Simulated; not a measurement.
# zigzag graphene nanoribbon (N = 10, H edges): bands by functional and under strain

What gap, if any, does the zigzag graphene nanoribbon (N = 10, H edges) have, and how does it change with the functional and under strain?

Program: an electronic-structure code. Level of theory: DFT PBE, plane waves, PAW; relaxation of a wire's period, in the first sound run; inputs show where later runs differ. Results are calculated unless marked as measured.

## Step 1: Starting point

The cell holds 22 atoms: 2 H and 20 C. Cell: a = 29.020 Å, b = 7.000 Å, c = 2.460 Å, α = 90.0°, β = 90.0°, γ = 90.0°. Vacuum lies along a and b. The structure's axis is c.

## Step 2: The relaxed wire

Band widths follow the bond lengths, so the wire is relaxed first. The atoms and the third cell vector are free; the box across stays fixed as vacuum. Moments are seeded so that a magnetic state can form if it lies lower. A Fermi-Dirac smearing is set since the result may be a metal. The pressure printed is a third of the stress's trace over the whole box, vacuum included; only the stress along the axis is relaxed.

Contents of input.yaml:

```yaml
crystal:
  lattice:
    - [29.02, 0.0, 0.0]
    - [0.0, 7.0, 0.0]
    - [0.0, 0.0, 2.4595121467]
  atoms:
    - { symbol: H, position: [0.120606478, 0.5, 0.0] }
    - { symbol: C, position: [0.157477602, 0.5, 0.0], spin: 0.5 }
    - { symbol: C, position: [0.255341144, 0.5, 0.0] }
    - { symbol: C, position: [0.304272915, 0.5, 0.0] }
    - { symbol: C, position: [0.402136458, 0.5, 0.0] }
    - { symbol: C, position: [0.451068229, 0.5, 0.0] }
    - { symbol: C, position: [0.548931771, 0.5, 0.0] }
    - { symbol: C, position: [0.597863542, 0.5, 0.0] }
    - { symbol: C, position: [0.695727085, 0.5, 0.0] }
    - { symbol: C, position: [0.744658856, 0.5, 0.0] }
    - { symbol: C, position: [0.842522398, 0.5, 0.0], spin: -0.5 }
    - { symbol: H, position: [0.879393522, 0.5, 0.0] }
    - { symbol: C, position: [0.181943487, 0.5, 0.5] }
    - { symbol: C, position: [0.230875258, 0.5, 0.5] }
    - { symbol: C, position: [0.328738801, 0.5, 0.5] }
    - { symbol: C, position: [0.377670572, 0.5, 0.5] }
    - { symbol: C, position: [0.475534114, 0.5, 0.5] }
    - { symbol: C, position: [0.524465886, 0.5, 0.5] }
    - { symbol: C, position: [0.622329428, 0.5, 0.5] }
    - { symbol: C, position: [0.671261199, 0.5, 0.5] }
    - { symbol: C, position: [0.769124742, 0.5, 0.5] }
    - { symbol: C, position: [0.818056513, 0.5, 0.5] }
magnetization:
  spin_polarized: true
kpoints:
  mp_grid: { grid: [1, 1, 33] }
scf:
  occupations: { method: fermi_dirac, width: 0.05 }
hamiltonian:
  xc: pbe
relax:
  cell: { fix: [a, b, alpha, beta, gamma] }
  max_steps: 60
```

The run is started by

```bash
$ dft run input.yaml --threads 4 --pin off --max-ram 16384MiB --backend cpu --events-out ev --progress --plain --runs-dir out
```

Numbers of over 12 decimals in the logs are rounded to 6 here.

What it wrote:

```text
Engine: dft, aarch64-unknown-linux-gnu
Pseudopotentials: kind: paw
Pseudopotential: H, paw, valence charge 1, recommended cutoff 420 eV (normal), H.paw
Pseudopotential: C, paw, valence charge 4, recommended cutoff 420 eV (normal), C.paw
Functional definition: PBE
  parameter kappa = 0.804
  parameter beta = 0.066725
  exchange = pbe_x(kappa = kappa, mu = beta*pi^2/3)
  correlation = pbe_c(beta = beta)
Crystal: 22 atoms, lattice volume = 499.625 Å³
Basis set: ecut = 420 eV, 9707 PW (Γ), exchange–correlation on 400×96×36 points (8 copies of the dense FFT grid, shifted against one another)
Bands: 64, of which v1, the nominal top of the filled ones, is band 41 counted from 1 (40 counted from 0)
Symmetry: 4 space group operations
Space group: Pmm2 (ITA 25), of the structure as read, at distance tolerance 7.9e-5 Å
Magnetic group: BNS 47.251 (UNI 349), of the structure as read, at distance tolerance 7.9e-5 Å
k-points: 17 of 33
Non-local potential: H, projectors of the file, l = 0: 2, l = 1: 1
Non-local potential: C, projectors of the file, l = 0: 2, l = 1: 2, l = 2: 1
PAW form: soft (Blöchl's): semilocal exchange-correlation on the pseudo side does not see the compensation charge
PAW one-centre angular grid: H, 110 points (default); XC on 64 Gauss nodes
PAW one-centre angular grid: C, 110 points (default); XC on 64 Gauss nodes
Initial density: superposition of atomic densities (neutral atoms: chi_scale 0, normalization atom)
Starting moments: Σ|m| = 1 μB on 2 of 22 sites
Starting magnetic order: antiferromagnet; an inversion exchanges its spin sublattices: spin-degenerate at every k-point
Initial wavefunctions: pseudopotential atomic-orbital guess
Functional: x = pbe(κ = 0.804, μ = 0.219515), c = pbe(β = 0.066725)
SCF iter   1: F=—  HF=-5062.661913 eV  |F-HF|=—  |Δ(HF+E_count)|=         —  Δρ=4.08e-2 (↑4.08e-2 ↓4.08e-2)  dr2=3.14e1  dr2_m=6.79e-2  M=0.000 μB ∫|m|=0.721 μB  β_m=0.30  ethr=3.10e-3  ⟨swp⟩=9.0  Hψ=12181  notcnv=0  defer=217
preconditioner: auto → Resta (q_TF=auto, 2.019 Å⁻¹)  ε∞=1.9  [insulator: Δε(μ)=0.295 eV  Ē_g=16.281 eV  σ=0.050 eV  W_gap=0.90  n_scr=70 (ndim 8)  ℏωp=15.0 eV  f_vac=0.520  D(μ)=0.49/eV (n_scr^D=2)  ε∞_Penn≈1.9  vacuum switching on, ρ_ref=1.9e-2 e/Å³]
spin=Collinear: Resta preconditioning applied to the charge; magnetization (m = ρ↑ − ρ↓) channel mixes plain (no charge-response kernel on spin).
SCF iter   2: F=—  HF=-5055.080430 eV  |F-HF|=—  |Δ(HF+E_count)|=    7.58e0  Δρ=2.66e-2 (↑2.66e-2 ↓2.66e-2)  dr2=1.30e1  dr2_m=3.63e-2  M=0.000 μB ∫|m|=0.748 μB  β_m=0.30  ethr=3.10e-3  ⟨swp⟩=2.4  Hψ=4210  notcnv=0  defer=540
SCF iter   3: F=—  HF=-5050.062024 eV  |F-HF|=—  |Δ(HF+E_count)|=    5.02e0  Δρ=5.32e-3 (↑5.31e-3 ↓5.32e-3)  dr2=2.57e-1  dr2_m=2.01e-2  M=0.000 μB ∫|m|=0.757 μB  β_m=0.30  ethr=3.10e-3  ⟨swp⟩=4.3  Hψ=3978  notcnv=0  defer=536
SCF iter   4: F=—  HF=-5050.042230 eV  |F-HF|=—  |Δ(HF+E_count)|=   1.98e-2  Δρ=2.50e-3 (↑2.50e-3 ↓2.46e-3)  dr2=5.52e-2  dr2_m=1.11e-2  M=0.000 μB ∫|m|=0.788 μB  β_m=1.00  ethr=3.13e-4  ⟨swp⟩=4.0  Hψ=3703  notcnv=0  defer=516
SCF iter   5: F=—  HF=-5050.058014 eV  |F-HF|=—  |Δ(HF+E_count)|=   1.58e-2  Δρ=1.06e-3 (↑1.05e-3 ↓1.06e-3)  dr2=1.64e-2  dr2_m=6.36e-4  M=0.000 μB ∫|m|=0.860 μB  β_m=0.30  ethr=6.73e-5  ⟨swp⟩=3.7  Hψ=3101  notcnv=0  defer=510
SCF iter   6: F=—  HF=-5050.060553 eV  |F-HF|=—  |Δ(HF+E_count)|=   2.54e-3  Δρ=6.46e-4 (↑6.46e-4 ↓6.11e-4)  dr2=4.34e-3  dr2_m=4.90e-4  M=-0.000 μB ∫|m|=0.877 μB  β_m=1.00  ethr=2.00e-5  ⟨swp⟩=1.5  Hψ=2092  notcnv=0  defer=510
SCF iter   7: F=—  HF=-5050.062510 eV  |F-HF|=—  |Δ(HF+E_count)|=   1.96e-3  Δρ=3.33e-4 (↑2.71e-4 ↓3.33e-4)  dr2=3.83e-3  dr2_m=1.16e-4  M=0.000 μB ∫|m|=0.919 μB  β_m=1.00  ethr=5.29e-6  ⟨swp⟩=2.4  Hψ=2999  notcnv=0  defer=510
SCF iter   8: F=—  HF=-5050.062770 eV  |F-HF|=—  |Δ(HF+E_count)|=   2.59e-4  Δρ=1.43e-4 (↑1.43e-4 ↓1.33e-4)  dr2=2.09e-4  dr2_m=3.98e-5  M=-0.000 μB ∫|m|=0.944 μB  β_m=1.00  ethr=4.67e-6  ⟨swp⟩=1.5  Hψ=2065  notcnv=0  defer=510
SCF iter   9: F=—  HF=-5050.062964 eV  |F-HF|=—  |Δ(HF+E_count)|=   1.95e-4  Δρ=7.56e-5 (↑7.56e-5 ↓7.45e-5)  dr2=3.45e-5  dr2_m=1.17e-5  M=0.000 μB ∫|m|=0.959 μB  β_m=1.00  ethr=2.55e-7  ⟨swp⟩=2.4  Hψ=3111  notcnv=0  defer=510
SCF iter  10: F=—  HF=-5050.062955 eV  |F-HF|=—  |Δ(HF+E_count)|=   9.52e-6  Δρ=3.81e-5 (↑3.79e-5 ↓3.81e-5)  dr2=6.64e-6  dr2_m=3.74e-6  M=0.000 μB ∫|m|=0.967 μB  β_m=0.30  ethr=4.21e-8  ⟨swp⟩=2.1  Hψ=3200  notcnv=0  defer=510
Mixer restart at iter 10: flushing history
spin-set hold released at iteration 10 (site moments contracting): the magnetisation degrees of freedom join the quasi-Newton model from the next iteration; the mixer history was flushed
SCF iter  11: F=—  HF=-5050.062992 eV  |F-HF|=—  |Δ(HF+E_count)|=   3.73e-5  Δρ=3.13e-5 (↑3.13e-5 ↓3.06e-5)  dr2=3.10e-6  dr2_m=2.99e-6  M=0.000 μB ∫|m|=0.969 μB  β_m=0.65  ethr=8.10e-9  ⟨swp⟩=2.8  Hψ=3218  notcnv=0  defer=510
SCF iter  12: F=—  HF=-5050.063037 eV  |F-HF|=—  |Δ(HF+E_count)|=   4.50e-5  Δρ=2.04e-5 (↑1.12e-5 ↓2.04e-5)  dr2=2.28e-5  dr2_m=8.02e-7  M=0.000 μB ∫|m|=0.975 μB  β_m=0.48  ethr=3.78e-9  ⟨swp⟩=2.7  Hψ=3406  notcnv=0  defer=510
SCF iter  13: F=—  HF=-5050.063035 eV  |F-HF|=—  |Δ(HF+E_count)|=   2.28e-6  Δρ=1.41e-5 (↑1.41e-5 ↓1.13e-5)  dr2=2.70e-6  dr2_m=7.15e-7  M=-0.000 μB ∫|m|=0.975 μB  β_m=0.48  ethr=3.78e-9  ⟨swp⟩=2.0  Hψ=2505  notcnv=0  defer=510
SCF iter  14: F=—  HF=-5050.063035 eV  |F-HF|=—  |Δ(HF+E_count)|=   4.07e-7  Δρ=9.70e-6 (↑9.70e-6 ↓9.29e-6)  dr2=2.34e-7  dr2_m=4.03e-7  M=-0.000 μB ∫|m|=0.977 μB  β_m=0.62  ethr=3.30e-9  ⟨swp⟩=2.2  Hψ=2428  notcnv=0  defer=510
SCF iter  15: F=—  HF=-5050.063036 eV  |F-HF|=—  |Δ(HF+E_count)|=   8.50e-7  Δρ=4.78e-6 (↑4.33e-6 ↓4.78e-6)  dr2=6.11e-7  dr2_m=6.46e-8  M=0.000 μB ∫|m|=0.979 μB  β_m=0.62  ethr=1.22e-10  ⟨swp⟩=4.3  Hψ=6599  notcnv=0
SCF iter  16: F=—  HF=-5050.063036 eV  |F-HF|=—  |Δ(HF+E_count)|=   6.70e-8  Δρ=1.61e-6 (↑1.50e-6 ↓1.61e-6)  dr2=1.97e-7  dr2_m=7.02e-9  M=0.000 μB ∫|m|=0.980 μB  β_m=0.48  ethr=2.86e-10  ⟨swp⟩=2.0  Hψ=3071  notcnv=0  defer=510
SCF iter  17: F=—  HF=-5050.063036 eV  |F-HF|=—  |Δ(HF+E_count)|=   1.35e-8  Δρ=7.74e-7 (↑7.74e-7 ↓7.34e-7)  dr2=7.29e-9  dr2_m=1.81e-9  M=-0.000 μB ∫|m|=0.980 μB  β_m=0.47  ethr=1.22e-10  ⟨swp⟩=3.4  Hψ=5148  notcnv=0
SCF iter  18: F=—  HF=-5050.063036 eV  |F-HF|=—  |Δ(HF+E_count)|=   2.91e-9  Δρ=4.49e-7 (↑4.48e-7 ↓4.49e-7)  dr2=7.29e-10  dr2_m=7.14e-10  M=-0.000 μB ∫|m|=0.980 μB  β_m=0.64  ethr=8.90e-12  ⟨swp⟩=3.0  Hψ=4738  notcnv=0
[...]
iter 1 solved again at ethr=4.42e-7 eV; its pass at ethr=3.10e-3 eV (dr2=3.63e-4 eV) is discarded
SCF iter   1: F=—  HF=-5050.126785 eV  |F-HF|=—  |Δ(HF+E_count)|=         —  Δρ=7.69e-7 (↑7.54e-7 ↓7.69e-7)  dr2=6.68e-9  dr2_m=5.97e-11  M=-0.000 μB ∫|m|=0.958 μB  β_m=0.30  ethr=4.42e-7  ⟨swp⟩=14.6  Hψ=25897  notcnv=0  defer=57
eigensolver tolerance schedule: the retry pair's looser diagonalisation over-reported the residual by 54306.36 of it (diagonalisation noise at an unbounded share of the residual, at the tolerance the schedule requests for it); recorded, not acted on — ethr = c·dr2/N_el stays at c = 1.0e-1
preconditioner: auto → Resta (q_TF=auto, 2.018 Å⁻¹)  ε∞=2.1  [insulator: Δε(μ)=0.383 eV  Ē_g=14.346 eV  σ=0.050 eV  W_gap=0.95  n_scr=70 (ndim 8)  ℏωp=15.0 eV  f_vac=0.579  D(μ)=0.21/eV (n_scr^D=2)  ε∞_Penn≈2.1  vacuum switching on, ρ_ref=1.5e-2 e/Å³]
spin=Collinear: Resta preconditioning applied to the charge; magnetization (m = ρ↑ − ρ↓) channel mixes plain (no charge-response kernel on spin).
SCF iter   2: F=—  HF=-5050.126670 eV  |F-HF|=—  |Δ(HF+E_count)|=   1.15e-4  Δρ=3.90e-7 (↑3.90e-7 ↓3.55e-7)  dr2=3.91e-9  dr2_m=4.67e-11  M=0.000 μB ∫|m|=0.958 μB  β_m=0.26  ethr=8.14e-12  ⟨swp⟩=4.1  Hψ=5941  notcnv=0  defer=37
SCF iter   3: F=—  HF=-5050.126670 eV  |F-HF|=—  |Δ(HF+E_count)|=  1.35e-10  Δρ=3.09e-7 (↑3.02e-7 ↓3.09e-7)  dr2=6.64e-10  dr2_m=3.95e-11  M=-0.000 μB ∫|m|=0.958 μB  β_m=0.26  ethr=4.77e-12  ⟨swp⟩=1.1  Hψ=1792  notcnv=0  defer=37
SCF iter   4: F=—  HF=-5050.126670 eV  |F-HF|=—  |Δ(HF+E_count)|=  2.37e-10  Δρ=2.36e-7 (↑2.36e-7 ↓2.31e-7)  dr2=2.44e-10  dr2_m=2.99e-11  M=0.000 μB ∫|m|=0.958 μB  β_m=0.50  ethr=1.00e-12  ⟨swp⟩=3.3  Hψ=5132  notcnv=0
SCF iter   5: F=—  HF=-5050.126670 eV  |F-HF|=—  |Δ(HF+E_count)|=  3.72e-10  Δρ=9.45e-8 (↑9.45e-8 ↓9.39e-8)  dr2=2.83e-10  dr2_m=9.40e-12  M=-0.000 μB ∫|m|=0.958 μB  β_m=0.36  ethr=1.00e-12  ⟨swp⟩=3.7  Hψ=5484  notcnv=0
SCF iter   6: F=-5050.126670 eV  HF=-5050.126670 eV  |F-HF|=5.46e-12  |Δ(HF+E_count)|=  1.09e-11  Δρ=3.70e-8 (↑3.47e-8 ↓3.70e-8)  dr2=5.15e-12  dr2_m=4.60e-12  M=-0.000 μB ∫|m|=0.958 μB  ethr=1.00e-12  ⟨swp⟩=3.0  Hψ=5935  notcnv=0
SCF 7 converged in 6 iterations: F = -5050.126670 eV  dr2 = 5.15e-12
relax step   7: F+E_penalty+E_count = -5050.12666973 eV  Δ(F+E_penalty+E_count) = +8.363e-5 eV  max|allowed force component| = 1.069e-3 eV/Å  Δτ_max = 0.0000 Å  P = +0.044 GPa  Ω = 500.679 Å³  fix = [a, b, alpha, beta, gamma]  reactions: a +0.001, b +0.133 GPa  stress off target by 1.25e-3 GPa on what of the cell is left free  SCF on the basis re-selected at this cell (its energy is not comparable with the rows above)  (6 SCF iters)
basis re-selected at this cell: Δ(F+E_penalty+E_count) = +8.363e-5 eV, ΔP = -0.000 GPa vs the last step (what re-selecting the basis moved, of the pressure what is left beyond the Pulay correction that the steps carried, after the strain that the cell walked since its last selection, with what the two solves' SCF thresholds leave and, on support functions, any second-order correction that the steps lacked; it is no m [...]
SCF converged after 6 iterations
Magnetization: -0.0000 μB (41.0000 up, 41.0000 down)
Absolute magnetization: 0.9579 μB (∫|ρ↑−ρ↓|, with the PAW one-centre terms)
Spin contamination: 0.2844 ħ² per cell (⟨S²⟩ above its minimum at these occupations)
Per-site moments (μB) at R_I (Å): [(-0.00215746, 0.450504), (0.055844, 0.450504), (-0.011725, 0.586090), (0.012465, 0.586715), (-0.00454295, 0.586883), (0.00454507, 0.586935), (-0.00454508, 0.586935), (0.00454295, 0.586883), (-0.012465, 0.586715), (0.011725, 0.586090), (-0.055844, 0.450504), (0.00215746, 0.450504), (-0.023198, 0.580924), (0.031166, 0.586090), (-0.00658837, 0.586715), (0.00664302, 0.586883), (-0.00399085, 0.586935), (0.00399085, 0.586935), (-0.00664303, 0.586883), (0.00658837, 0.586715), (-0.031166, 0.586090), (0.023198, 0.580924)]
Free energy (F): -5050.126670 eV
Harris-Foulkes:  -5050.126670 eV  (|F-HF|=5.46e-12)
Internal energy: -5050.123887 eV  (E = F + TS)
E sigma→0 (E₀):  -5050.125278 eV
Entropy (-TS):   -0.002783 eV (-0.127 meV/atom)
Fermi energy:    -0.077334 eV
--- Per-component energies (eV) ---
  E_band       = -743.468481
  E_kinetic    = 1842.149973
  E_local      = -19358.221760  (includes V_loc(G=0)·N_el)
  E_nonlocal   = 549.342004
  E_hartree    = 8785.046753
  E_xc         = -976.485956
  E_vxc        = -1209.537654  (∫ρ·V_xc dr)
  E_paw        = -1987.863435  (= ΣΔE_a)
  E_vpaw       = -137.291882  (= ΣTr[D̂ρ^β])
  E_aug_tail   = -0.002600  (compensation charges beyond the density's cutoff)
  E_ewald      = 6095.911135
  E_smearing   = -0.002783  (= −TS)
  E_closure    = 0.000000  (closes the sum)
  Σ components = -5050.126670   (vs F -5050.126670, Δ=0.00e0)
--- Forces (eV/Å), atoms counted from 1 ---
  atom   1  H      0.00057437     0.00000000    -0.00000000
  atom   2  C     -0.00081913    -0.00000000     0.00000000
  atom   3  C     -0.00106446    -0.00000000     0.00000000
  atom   4  C      0.00096308     0.00000000    -0.00000000
  atom   5  C     -0.00068967     0.00000000     0.00000000
  atom   6  C      0.00064378     0.00000000    -0.00000000
  atom   7  C     -0.00064092    -0.00000000     0.00000000
  atom   8  C      0.00069227    -0.00000000    -0.00000000
  atom   9  C     -0.00096142    -0.00000000     0.00000000
  atom  10  C      0.00106899     0.00000000    -0.00000000
  atom  11  C      0.00081964     0.00000000    -0.00000000
  atom  12  H     -0.00059614     0.00000000     0.00000000
  atom  13  C      0.00005776    -0.00000000    -0.00000000
  atom  14  C      0.00078282    -0.00000000    -0.00000000
  atom  15  C     -0.00091977    -0.00000000     0.00000000
  atom  16  C      0.00077559     0.00000000    -0.00000000
  atom  17  C     -0.00060594    -0.00000000     0.00000000
  atom  18  C      0.00060911     0.00000000    -0.00000000
  atom  19  C     -0.00077487    -0.00000000     0.00000000
  atom  20  C      0.00092381    -0.00000000    -0.00000000
  atom  21  C     -0.00078175    -0.00000000     0.00000000
  atom  22  C     -0.00005682     0.00000000     0.00000000
  max |Σ_I F_I| component: 3.16e-7 eV/Å
--- Stress (GPa, compression-positive) ---
        0.001485       0.000000      -0.000000
        0.000000       0.133082      -0.000000
       -0.000000      -0.000000      -0.001250
  P = ⅓ Tr σ = 0.0444 GPa (0.444 kbar)
--- Relaxed structure (5 steps of the walk, 5 accepted, 2 SCFs on fresh bases) ---
  F+E_penalty+E_count = -5050.12666973 eV   max|allowed force component| = 1.069e-3 eV/Å   (the final SCF, on the basis selected at the relaxed cell)
  cell:  # Å, volume = 500.6788 Å³
    - [29.02, 0, 0]
    - [0, 7.0, 0]
    - [0, 0, 2.464698]
  atoms:
    - { symbol: H, position: [0.119185, 0.5, 0] }
    - { symbol: C, position: [0.156818, 0.5, 0.0] }
    - { symbol: C, position: [0.254363, 0.5, 0.0] }
    - { symbol: C, position: [0.303629, 0.5, 0.0] }
    - { symbol: C, position: [0.401777, 0.5, 0] }
    - { symbol: C, position: [0.450922, 0.5, 0] }
    - { symbol: C, position: [0.549078, 0.5, 0.0] }
    - { symbol: C, position: [0.598223, 0.5, 0] }
    - { symbol: C, position: [0.696371, 0.5, 0.0] }
    - { symbol: C, position: [0.745637, 0.5, 0.0] }
    - { symbol: C, position: [0.843182, 0.5, 0] }
    - { symbol: H, position: [0.880815, 0.5, 0] }
    - { symbol: C, position: [0.180307, 0.5, 0.5] }
    - { symbol: C, position: [0.229995, 0.5, 0.5] }
    - { symbol: C, position: [0.328102, 0.5, 0.5] }
    - { symbol: C, position: [0.377276, 0.5, 0.5] }
    - { symbol: C, position: [0.475431, 0.5, 0.5] }
    - { symbol: C, position: [0.524569, 0.5, 0.5] }
    - { symbol: C, position: [0.622724, 0.5, 0.5] }
    - { symbol: C, position: [0.671898, 0.5, 0.5] }
    - { symbol: C, position: [0.770005, 0.5, 0.5] }
    - { symbol: C, position: [0.819693, 0.5, 0.5] }
```

Wall time 7.2 min (4 threads of Arm Neoverse N1, shared host); peak memory 1.6 GiB.

Relaxation path:

| step | energy less that of the first step (eV) | largest force component (eV/Å) | pressure (GPa) | volume (Å³) |
| --- | --- | --- | --- | --- |
| 1 | 0.0000 | 1.6198 | 0.83 | 499.63 |
| 2 | -0.0506 | 0.7336 | 0.28 | 500.47 |
| 3 | -0.0626 | 0.0289 | 0.09 | 500.51 |
| 4 | -0.0624 | 0.0072 | 0.02 | 500.74 |
| 5* | -0.0636 | 0.0070 | 0.02 | 500.74 |
| 6 | -0.0637 | 0.0011 | 0.04 | 500.68 |
| 7* | -0.0636 | 0.0011 | 0.04 | 500.68 |

Relaxation steps marked * repeat the geometry before them on a plane-wave basis chosen anew for their cell, so energy and pressure can jump there.

The run keeps the 4 symmetry operations that it works with, so distortions that break them were not tested.

| cell as run | before | after | change |
| --- | --- | --- | --- |
| c (Å) | 2.460 | 2.465 | +0.2 % |

The atoms that moved most (Å, along periodic axes as changes of fractional coordinates times the final cell, across vacuum about the mean position):

| atom | dx | dy | dz | length |
| --- | --- | --- | --- | --- |
| C22 | 0.047 | 0.000 | 0.000 | 0.047 |
| C13 | -0.047 | 0.000 | 0.000 | 0.047 |
| H12 | 0.041 | 0.000 | 0.000 | 0.041 |
| H1 | -0.041 | 0.000 | 0.000 | 0.041 |
| C3 | -0.028 | 0.000 | 0.000 | 0.028 |
| C10 | 0.028 | 0.000 | 0.000 | 0.028 |
| C21 | 0.026 | 0.000 | 0.000 | 0.026 |
| C14 | -0.026 | 0.000 | 0.000 | 0.026 |

Numbers from this step:

```yaml
energy_at_zero_smearing: -5050.1253 eV
absolute_moment: 0.9579 μB
cell_length_along_the_wire: 2.465 Å
```

The cell's length comes to 2.465 Å with an absolute moment of 0.96 μB a cell.

(Part 1 of 4 ends here.)

[Logs are printed without paths, hosts, clocks, repeated set-up lines and the standing remarks that a program may print on its own settings, such as how far it seeks lower states.]

[Hosts, paths, dates, database ids (printed as entryN), source tags and the programs' standing remarks are cut or masked in the printed files.]
